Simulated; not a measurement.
Here is an unrelaxed guess for In2GaN3.

```cif
data_structure
_symmetry_space_group_name_H-M 'P-3m1'
_symmetry_Int_Tables_number 164
_cell_length_a 3.6175
_cell_length_b 3.6175
_cell_length_c 8.8609
_cell_angle_alpha 90.000
_cell_angle_beta 90.000
_cell_angle_gamma 120.000
_cell_volume 100.42
loop_
_atom_site_label
_atom_site_type_symbol
_atom_site_symmetry_multiplicity
_atom_site_Wyckoff_symbol
_atom_site_fract_x
_atom_site_fract_y
_atom_site_fract_z
_atom_site_occupancy
In1 In 2 d 0.33333 0.66667 0.66667 1
Ga1 Ga 1 a 0.00000 0.00000 0.00000 1
N1 N 2 d 0.66667 0.33333 0.83333 1
N2 N 1 b 0.00000 0.00000 0.50000 1
```

These are results of DFT PBE, scalar-relativistic, plane waves, PAW, not measurements. Settings: cutoff 420 eV, Γ-centred mesh 6×6×2 on the computed 6-atom cell, Gaussian smearing of 0.10 eV; no spin polarisation.

Energies over the elements count from the elements' standard structures at the same level (N₂ as a molecule), with no fitted energy shifts.

Question: Estimate its pressure, forces and energy as it stands.

Answer: The pressure is -23.9 GPa (the mean over three directions, positive in compression), the largest force is 0.30 eV/Å, and the energy is +0.81 eV/atom against the elements. The shortest distance is 2.56 Å.

Question: How much does it gain on relaxing, and where does it end?

Answer: Relaxing gains about 0.52 eV/atom in 11 ionic steps and ends at +0.287 eV/atom on the finer mesh. The symmetry stays P-3m1 (No. 164). The volume per atom shrinks by 28.7 %, from 16.7 to 11.9 Å³. The shortest distance goes from 2.56 Å (Ga–N and In–N) to 2.20 Å (Ga–N). Conventional cell: a = 3.228 Å, c = 7.932 Å. Around In lie 6 N at 2.32–2.34 Å; Ga is surrounded by 6 N at 2.20 Å; N on a site of symmetry 3m is surrounded by 3 Ga at 2.20 Å and 3 In at 2.34 Å; 1 more site not described.

The last run used a 12×12×6 mesh (in the run's order of axes) for its 6-atom cell and Gaussian smearing of 0.01 eV. The relaxation can't lower the symmetry of the start. A structure relaxed within its symmetry needn't be a true minimum. Another cell of In2GaN3 relaxed alike, in I-4m2, lies 0.31 eV/atom lower, so this cell isn't the stable form at this level.

Wall-clock times with 6 atoms in the input, where recorded: PBE single point (2 runs), 5.4 to 21 s each; PBE cell relaxation (3 runs), 41 s to 15 min each. They ran on one thread of AMD EPYC 7571. Launch command: `dft run input.yaml --threads 1 --pin off --max-ram 2560MiB --backend cpu --events-out ev --progress --plain --runs-dir out`. This isn't a like-for-like benchmark. The hosts were shared, and the program was a development build.
